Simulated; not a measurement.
Put NdSb in Cmcm (No. 63): Nd on 4c; Sb on 4c. The guess for NdSb was made by a generator: species swapped into a database cell of CrB, with Nd on the Cr sites and Sb on the B sites.

Computed with DFT PBE, scalar-relativistic, plane waves, PAW, and for the lanthanide a 4f-in-core norm-conserving potential. Cutoff 660 eV, Γ-centred mesh, Gaussian smearing, no spin polarisation.

The zero of energy is the elements' standard structures at the same level; no fitted shifts are applied.

Q: Which cell and coordinates does it relax to?

A:

Space group Cmcm (No. 63). a = 4.261 Å, b = 12.033 Å, c = 4.818 Å, α = 90.00°, β = 90.00°, γ = 90.00°
```csv
atom,site,symmetry,x,y,z
Nd,4c,m2m,0.5000,0.6247,0.7500
Sb,4c,m2m,0.5000,0.8869,0.7500
```

Nd has 5 Sb at 3.16–3.22 Å and 2 Sb at 3.57 Å; Sb is surrounded by 5 Nd at 3.16–3.22 Å, 2 Nd at 3.57 Å and 2 Sb at 3.63 Å. Another local minimum with the same sites may exist.

Q: Where does its energy lie, and is it a metal?

A: The energy over the elements is −1.06 eV/atom and the gap on the 10×10×8 mesh of the 4-atom cell is 0 eV (a metal).

The last run used Gaussian smearing of 0.01 eV. These runs have no spin–orbit coupling, which can matter for Sb. A structure relaxed within its symmetry needn't be a true minimum. Another cell of the same search, in Fm-3m, lies 142 meV/atom lower, so this cell isn't the stable form at this level.

The lanthanide is trivalent by construction, without f bands, f moments or other valences. The reference runs of the other elements, and any phases without the lanthanide, used 420 eV, which shifts energies against them by under 10 meV/atom. The lanthanide's reference is the lowest of its hcp, dhcp and fcc cells.

Time and hardware: 3 of the runs behind this (PBE cell relaxation; inputs of 2 to 4 atoms) took 25 s to 3 min of wall time each, on one thread of Intel Xeon Platinum 8375C (Ice Lake). Launch command: `dft run input.yaml --threads 1 --pin off --max-ram 2816MiB --backend cpu --events-out ev --progress --plain --runs-dir out`. The hosts were shared with other jobs. The program was a development build.
